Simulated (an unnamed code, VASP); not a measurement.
# MgF2: VASP beside the unnamed code

```
Mg F
1.0
     2.98233    0.00000    0.00000
    -1.49116    2.58277    0.00000
     0.00000    0.00000    5.70350
Mg F
1 2
Direct
  0.00000 0.00000 0.00000
  0.33333 0.66667 0.19956
  0.33333 0.66667 0.80044
```

Change from the starting cell: species swapped into the MoSe2 type (P-6m2, No. 187).

Alike in both runs: task relaxation of cell and atoms; functional PBE; k mesh 9 × 9 × 4; occupations gaussian, width 0.02 eV; no spin polarisation.

|  | VASP | unnamed code |
| --- | --- | --- |
| version | VASP 6.6.1 | unnamed code |
| potentials or method | VASP PAW PBE potentials, release 64 (Mg, F) | scalar-relativistic, plane waves, PAW |
| plane-wave cutoff (eV) | 600 | 420 |
| valence electrons in the cell | 16 | 24 |

The unnamed code gave:

* gap on the k mesh at the Fermi level, each at its own relaxed structure (eV): 5.50
* relaxed volume (Å³/atom): 15.00
* relaxed cell length with the largest relative difference (Å): 5.832

Q: Estimate VASP's values.

A: gap on the k mesh at the Fermi level, each at its own relaxed structure (eV): 5.38; relaxed volume (Å³/atom): 14.07; relaxed cell length with the largest relative difference (Å): 5.500.

One of these differences is far larger than is usual between the two programs; its cause wasn't traced. The two sets of potentials don't hold the same shells in valence.

Caveats: an odd mesh through Γ misses points on the zone boundary, where band edges often lie.

Run times:

- unnamed code: 19 s of wall time on 1 thread of an Intel Xeon 6975P-C (Granite Rapids), started by `dft run input.yaml --threads 1 --pin off --max-ram 2048MiB --backend cpu --events-out ev --progress --plain --runs-dir out`.

Each run was timed once on a host shared with other jobs, which can slow it. The unnamed code's time covers its whole relaxation, of 12 steps. The unnamed code was a development build.
